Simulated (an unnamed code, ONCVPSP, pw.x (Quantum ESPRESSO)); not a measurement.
Equation-of-state test of one ONCV potential (lithium)

lithium (Li), optimised norm-conserving Vanderbilt (ONCV), made with ONCVPSP 4.0.1.1 (patched build) (LDA (Perdew-Wang 92), scalar-relativistic). Core [He], reference 2s1. Waves: 2s: rc 2.80 bohr, ncon 4, nbas 8, qcut 3 1/bohr, 2 projectors, debl 0.6 Ha; p scattering state at 0.43 Ha: rc 2.30 bohr, ncon 4, nbas 9, qcut 3.9 1/bohr, 2 projectors, debl 1.8 Ha; d scattering state at 0.11 Ha: rc 2.20 bohr, ncon 3, nbas 6, qcut 4.9 1/bohr, 2 projectors, debl 1.8 Ha. Local part: polynomial inside 1.55 bohr (lpopt 5, dvloc0 2 Ha). Core correction: Teter function fitted to the true core (icmod 2), fcfact 0.65.

Atomic tests: cutoffs needed: 2.2 Ha and 3.4 Ha (the cutoffs (Ha) at which the residual kinetic energy of the hardest occupied pseudo-wave falls to 1 and 0.1 mHa per electron) The cutoffs count occupied waves only; projector 2 of the p channel, the hardest unoccupied one, needs 15 Ha at the loose tolerance.; ghost test: no bound ghost flagged; no localised positive-energy state flagged; largest excitation error: +1.1 meV (all-electron minus pseudo) for 2s0.5, out of 2 test configurations.

Crystal test: bcc Li in pw.x 7.5, no spin, 14³ k-points, Fermi–Dirac smearing 0.01 Ry, cutoffs 50/200 Ry. The lattice is a test structure that the element need not adopt, and mesh and smearing are coarse.

pw.x input:

```
&control
  calculation='scf', prefix='x', pseudo_dir='./', outdir='./tmp', tstress=.true., disk_io='none'
/
&system
  ibrav=0, nat=1, ntyp=1, ecutwfc=50, ecutrho=200, nbnd=7,
  occupations='smearing', smearing='fd', degauss=0.01
/
&electrons
  conv_thr=1e-09, mixing_beta=0.4, electron_maxstep=70
/
ATOMIC_SPECIES
Li 1.0 Li.UPF
CELL_PARAMETERS angstrom
  -1.68354952 1.68354952 1.68354952
  1.68354952 -1.68354952 1.68354952
  1.68354952 1.68354952 -1.68354952
ATOMIC_POSITIONS crystal
Li 0.0000 0.0000 0.0000
K_POINTS automatic
14 14 14 0 0 0
```

```bash
pw.x < Li.scf.in > Li.scf.out
```

**Question.** How does the run end?

**Answer.** It converges; the pressure is -0.20 GPa against -0.02 GPa from all-electron LAPW.  The log shows:

```
Message from routine setup:
     using ibrav=0 with symmetry is DISCOURAGED, use correct ibrav instead
     lattice parameter (alat)  =       5.5104  a.u.
     unit-cell volume          =     128.8055 (a.u.)^3
     number of electrons       =         1.00
     number of Kohn-Sham states=            7
     kinetic-energy cutoff     =      50.0000  Ry
     charge density cutoff     =     200.0000  Ry
     scf convergence threshold =      1.0E-09
     Exchange-correlation= SLA  PW   NOGX NOGC
     number of k points=   104  Fermi-Dirac smearing, width (Ry)=  0.0100
     iteration #  1     ecut=    50.00 Ry     beta= 0.40
     total energy              =      -0.68395661 Ry
     estimated scf accuracy    <       0.00019875 Ry
     iteration #  2     ecut=    50.00 Ry     beta= 0.40
     total energy              =      -0.68394460 Ry
     estimated scf accuracy    <       0.00007112 Ry
     iteration #  3     ecut=    50.00 Ry     beta= 0.40
     total energy              =      -0.68394474 Ry
     estimated scf accuracy    <          1.5E-09 Ry
     iteration #  4     ecut=    50.00 Ry     beta= 0.40
     the Fermi energy is     0.5352 ev
!    total energy              =      -0.68394475 Ry
     estimated scf accuracy    <          2.4E-10 Ry
     smearing contrib. (-TS)   =      -0.00220228 Ry
     The total energy is F=E-TS. E is the sum of the following terms:
     one-electron contribution =       0.43316334 Ry
     hartree contribution      =       0.00100756 Ry
     xc contribution           =      -0.54396719 Ry
     ewald contribution        =      -0.57194618 Ry
     convergence has been achieved in   4 iterations
          total   stress  (Ry/bohr**3)                   (kbar)     P=       -1.97
     Message from routine punch:
     Nothing written, as per user request (disk_io='none')
```

One of the runs behind this, made with ONCVPSP, took 2.8 s on one thread of Arm Neoverse V1. Launch command: `oncvpsp.x < Li.dat > Li.out`. The machine was shared, so the time is rough.
